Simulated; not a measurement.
Equation of state of zirconium, dhcp

Theory: DFT, PBEsol, plane waves (420 eV) with PAW, scalar-relativistic. (PAW data from PBE, frozen cores regenerated.)

The cell is scaled uniformly from the relaxed one, with fractional coordinates and shape fixed. Energies are extrapolated to zero smearing, pressures are those at the given smearing. Magnetic state: spin not included.

```json
{"V (Å³/atom)": "19.762", "E − E₀ (meV/atom)": "112.5", "P (GPa)": "15.05"}
{"V (Å³/atom)": "20.660", "E − E₀ (meV/atom)": "46.5", "P (GPa)": "9.17"}
{"V (Å³/atom)": "21.558", "E − E₀ (meV/atom)": "10.6", "P (GPa)": "4.23"}
{"V (Å³/atom)": "22.457", "E − E₀ (meV/atom)": "0.0", "P (GPa)": "0.06"}
{"V (Å³/atom)": "23.355", "E − E₀ (meV/atom)": "10.8", "P (GPa)": "-3.46"}
{"V (Å³/atom)": "24.253", "E − E₀ (meV/atom)": "39.6", "P (GPa)": "-6.44"}
{"V (Å³/atom)": "25.152", "E − E₀ (meV/atom)": "83.7", "P (GPa)": "-8.96"}
```

(1) Fit a third-order Birch-Murnaghan equation.

Results:

(1) V₀ = 22.43 Å³/atom, B₀ = 95 GPa, B₀′ = 3.2.

Timing: 7 timed runs behind this (PBEsol equation of state; inputs of 4 atoms) needed 2 to 2.6 s of wall time each (median 2.1 s), on 2 threads of Intel Xeon 6975P-C (Granite Rapids). The hosts were shared, and the program was a development build.
